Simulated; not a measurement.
# Ge2TeSe: a single-point run

Wanted: a converged single-point run for Ge2TeSe, and a check of what comes out. The structure is shown as the input types it. The cell is built on a prototype (ordering on rocksalt) and needn't be the phase found in nature.

Computed with an electronic-structure code (density functional or hybrid calculation with the settings of its input, plane waves, unless a step's input says otherwise).

2 further runs of the same task are left out: 1 for a known fault of the program, 1 that didn't finish.

## (1) Starting point

It takes space group R-3m (No. 166, trigonal). Conventional cell: a = 4.109 Å, b = 4.109 Å, c = 20.035 Å, α = 90.00°, β = 90.00°, γ = 120.00°. Se (site symmetry -3m) has 6 Ge at 2.84 Å as nearest neighbours. Around Te (site symmetry -3m) lie 6 Ge at 2.96 Å. Ge (site symmetry 3m) is surrounded by 3 Se at 2.84 Å and 3 Te at 2.96 Å.

Structure file:

```cif
data_structure
_symmetry_space_group_name_H-M 'R-3m:H'
_symmetry_Int_Tables_number 166
_cell_length_a 4.1087
_cell_length_b 4.1087
_cell_length_c 20.0346
_cell_angle_alpha 90.000
_cell_angle_beta 90.000
_cell_angle_gamma 120.000
_cell_volume 292.90
loop_
_atom_site_label
_atom_site_type_symbol
_atom_site_symmetry_multiplicity
_atom_site_Wyckoff_symbol
_atom_site_fract_x
_atom_site_fract_y
_atom_site_fract_z
_atom_site_occupancy
Se1 Se 3 a 0.00000 0.00000 0.00000 1
Te1 Te 3 b 0.66667 0.33333 0.83333 1
Ge1 Ge 6 c 0.33333 0.66667 0.92187 1
```

## (2) Input and run

input.yaml

```yaml
crystal:
  lattice:
    - [2.0543391937, 1.1860732865, 6.6782109362]
    - [-2.0543391937, 1.1860732865, 6.6782109362]
    - [0.0, -2.372146573, 6.6782109362]
  atoms:
    - { symbol: Se, position: [1.0, 0.0, 0.0] }
    - { symbol: Te, position: [0.5, 0.5, 0.5] }
    - { symbol: Ge, position: [0.2552059458, 0.2552059458, 0.2552059458] }
    - { symbol: Ge, position: [0.7447940542, 0.7447940542, 0.7447940542] }
kpoints:
  mp_grid: { grid: [6, 6, 6] }
hamiltonian:
  xc: pbe
scf:
  occupations: { method: cold, width: 1.5 }
  n_extra_bands: 5
output:
  forces: true
  stress: true
  eigenvalues: true
```

Started as:

```bash
$ dft run input.yaml --threads 4 --pin off --max-ram 3686MiB --backend cpu --events-out ev --progress --plain --runs-dir out
```

What happens when this is run?

The run converged and reported no error. That alone doesn't make the input a sound one.

In the input, scf.occupations.width is 1.5. The width is far wider than usual, so occupations near the Fermi level are blurred and the entropy term grows.

The test: set scf.occupations.width to 0.05.

Of two timed runs behind this (inputs of 4 atoms), the shorter took 5.7 s of wall time and the longer 6.3 s, on 4 threads (processor not recorded). The program was a development build.
